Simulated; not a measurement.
The cell is B4Sb3As, ordered on the zincblende lattice (I-42m) with 8 atoms a cell; cell and atoms were relaxed with r2SCAN. Space group I-42m (No. 121), tetragonal; conventional cell a = 5.135 Å, c = 10.256 Å, 16.90 Å³ an atom. As has 4 B at 2.10 Å; B has 1 As at 2.10 Å and 3 Sb at 2.26–2.29 Å; Sb has 4 B at 2.26 Å; Sb has 4 B at 2.29 Å.

```cif
data_structure
_symmetry_space_group_name_H-M 'I-42m'
_symmetry_Int_Tables_number 121
_cell_length_a 5.1351
_cell_length_b 5.1351
_cell_length_c 10.2564
_cell_angle_alpha 90.000
_cell_angle_beta 90.000
_cell_angle_gamma 90.000
_cell_volume 270.45
loop_
_atom_site_label
_atom_site_type_symbol
_atom_site_symmetry_multiplicity
_atom_site_Wyckoff_symbol
_atom_site_fract_x
_atom_site_fract_y
_atom_site_fract_z
_atom_site_occupancy
As1 As 2 a 0.00000 0.00000 0.00000 1
B1 B 8 i 0.26554 0.26554 0.38015 1
Sb1 Sb 4 d 0.50000 0.00000 0.25000 1
Sb2 Sb 2 b 0.50000 0.50000 0.00000 1
```

3 runs of the program on this cell differ in the functional (and in the settings that go with it). Levels are in eV from each run's valence top; v1 is the last filled band, c1 the first empty one.

Run A, mean stress +1.5 GPa (compression positive):

| point | v4 | v3 | v2 | v1 | c1 | c2 |
| --- | --- | --- | --- | --- | --- | --- |
| Γ | -3.67 | -0.03 | 0.00 | 0.00 | 0.84 | 1.34 |
| X | -1.71 | -1.51 | -1.41 | -1.32 | 1.56 | 2.20 |
| P | -1.93 | -1.93 | -1.48 | -1.36 | 2.17 | 2.54 |
| N | -3.13 | -3.09 | -2.02 | -1.63 | 2.63 | 2.92 |
| M | -2.58 | -2.58 | -2.17 | -2.17 | 0.92 | 0.92 |
| S | -2.98 | -2.93 | -1.72 | -1.44 | 1.06 | 2.79 |

Run B, mean stress 0.0 GPa (compression positive):

| point | v4 | v3 | v2 | v1 | c1 | c2 |
| --- | --- | --- | --- | --- | --- | --- |
| Γ | -3.89 | -0.03 | 0.00 | 0.00 | 0.96 | 1.55 |
| X | -1.83 | -1.61 | -1.51 | -1.42 | 1.75 | 2.44 |
| P | -2.07 | -2.07 | -1.58 | -1.46 | 2.38 | 2.78 |
| N | -3.31 | -3.26 | -2.15 | -1.73 | 2.85 | 3.12 |
| M | -2.75 | -2.75 | -2.31 | -2.31 | 1.04 | 1.04 |
| S | -3.17 | -3.12 | -1.83 | -1.55 | 1.20 | 3.05 |

Run C, mean stress -1.5 GPa (compression positive):

| point | v4 | v3 | v2 | v1 | c1 | c2 |
| --- | --- | --- | --- | --- | --- | --- |
| Γ | -4.09 | -0.03 | 0.00 | 0.00 | 2.01 | 2.61 |
| X | -1.91 | -1.70 | -1.57 | -1.49 | 2.91 | 3.62 |
| P | -2.15 | -2.15 | -1.66 | -1.53 | 3.55 | 4.00 |
| N | -3.48 | -3.43 | -2.25 | -1.80 | 3.97 | 4.31 |
| M | -2.86 | -2.86 | -2.42 | -2.42 | 2.09 | 2.09 |
| S | -3.33 | -3.27 | -1.91 | -1.61 | 2.25 | 4.17 |

**Question.** Match the runs to PBE, r2SCAN, PBE0.

**Answer.** A is PBE, B is r2SCAN, C is PBE0. In order of the gap: PBE 0.81, r2SCAN 0.94, PBE0 1.99 eV. The stress vanishes for r2SCAN, which relaxed the cell.

No spin polarisation and no zero-point or thermal motion; the cell was built from a prototype and may be hypothetical.

Spin-orbit coupling is left out, which matters wherever the heavy atoms make up the band edges.

The stress of a hybrid is loosely converged in these runs.

The meshes of the hybrids are coarse, so their gaps aren't converged to the digits shown.

Wall-clock times with 8 atoms in the input: PBE band structure, 28 s; r2SCAN single point, 35 s; PBE relaxation, 48 s; r2SCAN relaxation, 80 s; PBE0 single point, 6 min. They ran on 4 threads of Intel Xeon at 2.5 GHz (Skylake/Cascade Lake). Launch command: `dft run input.yaml --threads 4 --pin off --max-ram 6451MiB --backend cpu --events-out ev --progress --plain --runs-dir out`. Each time covers all that its run computed. The hosts were shared with other jobs. The program was a development build.
